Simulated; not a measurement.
Elements on the sites of an ideal hcp lattice, at a guessed lattice constant:

```yaml
crystal:
  lattice:
    - [4.23344, -2.44418, -4.51567]
    - [4.23344, -2.44418, 4.51567]
    - [-1.41115, -7.33254, 0.00000]
  atoms:
    - { symbol: Al, position: [0.14167, 0.39167, 0.60000] }
    - { symbol: Al, position: [0.94167, 0.19167, 0.40000] }
    - { symbol: Al, position: [0.64167, 0.89167, 0.60000] }
    - { symbol: Al, position: [0.24167, 0.49167, 0.20000] }
    - { symbol: Al, position: [0.04167, 0.29167, 0.00000] }
    - { symbol: Al, position: [0.54167, 0.79167, 0.00000] }
    - { symbol: Al, position: [0.85833, 0.60833, 0.40000] }
    - { symbol: Al, position: [0.55833, 0.30833, 0.60000] }
    - { symbol: Al, position: [0.15833, 0.90833, 0.20000] }
    - { symbol: Al, position: [0.65833, 0.40833, 0.20000] }
    - { symbol: Al, position: [0.45833, 0.20833, 0.00000] }
    - { symbol: Al, position: [0.25833, 0.00833, 0.80000] }
    - { symbol: Si, position: [0.84167, 0.09167, 0.80000] }
    - { symbol: Si, position: [0.34167, 0.59167, 0.80000] }
    - { symbol: Si, position: [0.05833, 0.80833, 0.60000] }
    - { symbol: Si, position: [0.95833, 0.70833, 0.00000] }
    - { symbol: Si, position: [0.75833, 0.50833, 0.80000] }
    - { symbol: Cu, position: [0.44167, 0.69167, 0.40000] }
    - { symbol: Cu, position: [0.74167, 0.99167, 0.20000] }
    - { symbol: Cu, position: [0.35833, 0.10833, 0.40000] }
```

Cell and atoms were relaxed without symmetry on coarser meshes and computed once more. Computed with DFT PBEsol, scalar-relativistic, plane waves, PAW.

Cutoff 420 eV; k points 5×5×5 on the computed 20-atom cell (Γ-centred); Gaussian smearing, width 0.10 eV; no spin polarisation.

The relaxation ran on 2×2×2 (shifted) and then 3×3×3 k points with a smearing of 0.1 eV, from sites shaken by 0.02 Å.

**Question.** What does the relaxation give?

**Answer.** A volume of 14.76 Å³/atom and no gap on the mesh. It lies 0.06 eV/atom above the elements' standard states (static lattices, no corrections for gases). The atoms leave their sites by 0.33 Å (root mean square) and 0.45 Å at most, and the cell stretches by up to 16.5 % at fixed volume, so the lattice hasn't survived.

```
CELL_PARAMETERS angstrom
4.19931 -1.78940 -4.32397
4.16472 -3.05832 5.04521
-1.21983 -6.98237 1.03398
ATOMIC_POSITIONS crystal
Al 0.14805 0.41271 0.65047
Al 0.96079 0.19283 0.45532
Al 0.65360 0.88681 0.61570
Al 0.24465 0.50240 0.24487
Al 0.04391 0.30196 0.04562
Al 0.55676 0.79750 0.03865
Al 0.82798 0.61636 0.36663
Al 0.54990 0.30130 0.56439
Al 0.13605 0.90134 0.16538
Al 0.65472 0.37857 0.16881
Al 0.44785 0.19677 0.96382
Al 0.25541 0.99950 0.75882
Si 0.85297 0.08657 0.85194
Si 0.36290 0.60307 0.84152
Si 0.07414 0.80435 0.56860
Si 0.94887 0.70133 0.94683
Si 0.75877 0.48727 0.77174
Cu 0.42630 0.71096 0.42437
Cu 0.73102 0.99913 0.22270
Cu 0.35683 0.10408 0.35644
```

The final mesh leaves forces up to 0.31 eV/Å and stresses up to 1.5 GPa: the relaxation ran on a coarser mesh, so the cell's shape, its bonds and its energy belong partly to that mesh.

Cost: 2 runs of about 3.1 core-minutes in all (earlier runs that led there not counted), on Intel Xeon 6975P-C (Granite Rapids) (shared hosts).